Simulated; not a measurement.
Cu Kα1 powder pattern (kinematic, no thermal factors).
| 2θ (°) | relative intensity | assignment |
| --- | --- | --- |
| 28.87 | 73 | 1 0 0 |
| 41.28 | 100 | 1 1 0 |
| 51.16 | 21 | 1 1 1 |
| 59.81 | 17 | 2 0 0 |
| 67.75 | 28 | 2 1 0 |
| 75.26 | 35 | 2 1 1 |
| 89.67 | 12 | 2 2 0 |

The pattern is computed from a structure relaxed with DFT PBE, scalar-relativistic, plane waves, PAW. No spin polarisation. Its elements are Al, Pt.

**Question.** Give the structure.

**Answer.** AlPt.
Space group Pm-3m (No. 221). a = 3.090 Å, b = 3.090 Å, c = 3.090 Å, α = 90.00°, β = 90.00°, γ = 90.00°
```csv
atom,site,symmetry,x,y,z
Al,1b,m-3m,0.5000,0.5000,0.5000
Pt,1a,m-3m,0.0000,0.0000,0.0000
```

A pattern alone doesn't exclude other cells with like lines; this is the one computed.

The structure comes from a generated guess; another structure or a mixture of phases may lie lower.

Wall time of the runs with 2 atoms in the input, where recorded: PBE cell relaxation, 43 s; PBE single point, 48 s. They ran on one thread of Intel Xeon at 2.5 GHz (Skylake/Cascade Lake). This isn't a like-for-like benchmark. The hosts were shared, and the program was a development build.
